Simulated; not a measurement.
²³Na NMR of the central transition in Na₄BeAlSi₄ClO₁₂

Cell: a structure deposited in the COD, its atoms then relaxed with PBE in this cell.

Space group I-4 (No. 82); a = 8.6400, c = 8.8730 Å.

```csv
site,Wyckoff,site symmetry,x,y,z
Na,8g,1,0.1519,0.1960,0.1795
Be,2c,-4..,0.0000,0.5000,0.2500
Al,2d,-4..,0.5000,0.0000,0.2500
Si,8g,1,0.0142,0.2538,0.4958
Cl,2a,-4..,0.0000,0.0000,0.0000
O12,8g,1,0.1509,0.1327,0.4379
O16,8g,1,0.3476,0.0412,0.6495
O20,8g,1,0.4185,0.1470,0.1372
```

One atom of each set is listed; the run and its k-mesh use a cell of 23 atoms with edges of 7.55, 7.55, 7.55 Å.

Computed with an electronic-structure code: DFT, PBE, plane waves and PAW (field gradients read without the response of the frozen cores, which leaves them typically 4 to 6 % off), scalar-relativistic, 420 eV cutoff, Γ-centred 4×4×4 k-points, Fermi–Dirac smearing 0.02 eV.

²³Na has I = 3/2 and Q = 104.0 mb (Pyykkö 2018); at 16.4 T its Larmor frequency is ν₀ = 184.8 MHz. Only the quadrupole interaction is simulated: positions count from each site's isotropic chemical shift, and J coupling is left out, as are shift anisotropy and dipolar coupling, which fast spinning averages.

Simulated pattern of one Na site (fast magic-angle spinning, Gaussian broadening 0.04 kHz):

offset (kHz), height and a bar:
```
  -0.7479          0 
  -0.7245          2 #
  -0.7012          6 ##
  -0.6778          8 ##
  -0.6544          8 ##
  -0.6310          8 ##
  -0.6076          9 ###
  -0.5842          9 ###
  -0.5608          9 ###
  -0.5375         10 ###
  -0.5141         14 ####
  -0.4907         30 #########
  -0.4673         50 ###############
  -0.4439         68 ####################
  -0.4205         88 ##########################
  -0.3971         84 #########################
  -0.3738         70 #####################
  -0.3504         63 ###################
  -0.3270         59 ##################
  -0.3036         58 #################
  -0.2802         58 #################
  -0.2568         60 ##################
  -0.2334         63 ###################
  -0.2101         68 ####################
  -0.1867         79 ########################
  -0.1633         97 #############################
  -0.1399        100 ##############################
  -0.1165         82 #########################
  -0.0931         66 ####################
  -0.0697         41 ############
  -0.0464         11 ###
  -0.0230          1
```

Task: Which |C_Q| and η does the pattern imply?

Result: The pattern spans 0.653 kHz before broadening and its centre of gravity is at -0.289 kHz, which fixes P_Q; the places of the horns and steps fix η. That gives P_Q = 1.46 MHz, |C_Q| = 1.45 MHz and η = 0.21. The sign of C_Q can't be read from the pattern.

The run took 32 s of wall time (32 s of CPU time) and 0.77 GiB at its peak, on 1 thread of AMD EPYC 9R14 (Zen 4) (x86_64; 2 cores open to the job, memory cap 3.0 GiB, no GPU), a shared host with a load of 0.4 a core.
